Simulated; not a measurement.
Computed with an electronic-structure code, DFT PBE, scalar-relativistic, plane waves, PAW. All cells share a 420 eV cutoff and Γ-centred k meshes spaced about 0.3 Å⁻¹ or finer (0.25 for metals, 2π included). No spin polarisation.

This relaxed Zn3S4 cell comes from a structure search over trial cells.

```xyz
7
Lattice="2.6414 -2.8288 0.0000 2.6414 2.8288 0.0000 -2.5787 0.0000 9.7917" Properties=species:S:1:pos:R:3 pbc="T T T"
Zn    0.1212    0.1760    7.0620
Zn    2.5829    0.1760    2.7298
Zn    2.6414   -2.8212    0.0000
S     0.8817    1.1957    3.9513
S     1.8224    1.1957    5.8404
S     1.3437   -1.3819    1.3577
S     1.3604   -1.3819    8.4341
```

Problem. Is this structure dynamically stable?

Solution. As far as tested, yes. The phonons at Γ show no imaginary mode. After random moves of the atoms it relaxes back. Other q points weren't tested. The optical modes at Γ run from 61 to 465 cm⁻¹ without the long-range field that lifts LO modes in polar insulators. Around Zn on a site of symmetry 1 lie 4 S at 2.33–2.42 Å; Zn on a site of symmetry 2 is surrounded by 4 S at 2.36–2.37 Å; S on its first site is surrounded by 1 S at 2.11 Å and 2 Zn at 2.33–2.38 Å; around S on its second site lie 4 Zn at 2.34–2.42 Å.

Wall-clock times, where recorded: PBE cell relaxation (7 atoms), 3.1 min on one thread; PBE phonon run, 10 min on 3 threads. They ran on Arm Neoverse V1. The times give a sense of scale, and aren't a controlled comparison. The hosts were shared, and the program was a development build.
